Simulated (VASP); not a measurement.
Runs of VASP 6.6.1 on TePd. It takes space group P-6m2 (No. 187, hexagonal). The conventional cell has a = 4.035 Å, b = 4.035 Å, c = 3.938 Å, α = 90.00°, β = 90.00°, γ = 120.00°. Pd (site symmetry -6m2) has 6 Te at 3.05 Å as nearest neighbours. Te (site symmetry -6m2) has 6 Pd at 3.05 Å as nearest neighbours. Measurements of this composition are mostly on another form, of space group No. 194.

| level | potentials or basis | spin | U | fixed moment (μB) | gap on the mesh (eV) | pressure (GPa) | moment (μB) |
| --- | --- | --- | --- | --- | --- | --- | --- |
| PBEsol+U | VASP PAW PBE potentials, release 64 (Pd, Te) | collinear, zero start | Pd d U = 5 eV | - | none | -15.2 | 0.00 |
| LDA+U | VASP PAW LDA potentials, release 64 (Pd, Te) | collinear, ferromagnetic start | Pd d U = 4 eV | - | none | -16.7 | 0.00 |
| PBEsol+U | VASP PAW PBE potentials, release 64 (Pd, Te) | collinear, zero start | Pd d U = 4 eV | - | none | -15.0 | 0.00 |
| PBEsol+U | VASP PAW PBE potentials, release 64 (Pd, Te) | collinear, ferromagnetic start | Pd d U = 4 eV | - | none | -15.0 | 0.00 |
| PBEsol+U | VASP PAW PBE potentials, release 64 (Pd, Te) | collinear, ferromagnetic start | Pd d U = 5 eV | 0 | - | -15.2 | 0.00 |
| PBEsol+U | VASP PAW PBE potentials, release 64 (Pd, Te) | collinear, random start | Pd d U = 5 eV | - | none | -15.2 | 0.00 |
| PBEsol+U | VASP PAW PBE potentials, release 64 (Pd, Te) | collinear, ferromagnetic start | Pd d U = 4 eV | 2 | - | (a) | 2.00 |

Alike in all rows: task single point; cell as given; k mesh 5 × 5 × 5; cutoff (eV) 520; smearing gaussian 0.05 eV.

Estimate the missing entries.

(a) -9.8.

Caveats: the U is typed as a test and isn't derived for this compound; the PAW data sets were made with another functional, which shifts forces and pressure a little (some runs); the total moment is fixed, so each spin has its own Fermi level (some runs); the moment is held away from its start (some runs).

A k mesh can miss the band edges, and the runs leave out spin-orbit coupling on Pd, Te.

A gap of «none» marks a metal or a gap under the smearing width.

Wall time of the runs with 2 atoms in the input: LDA+U single point, 21 s; PBEsol+U single point (6 runs), 19 to 35 s each. They ran on one MPI rank of Intel Xeon Platinum 8488C (Sapphire Rapids). Launch command: `mpirun -np 1 vasp_std > vasp.out`. The times give a sense of scale, and aren't a controlled comparison. The hosts were shared with other jobs.
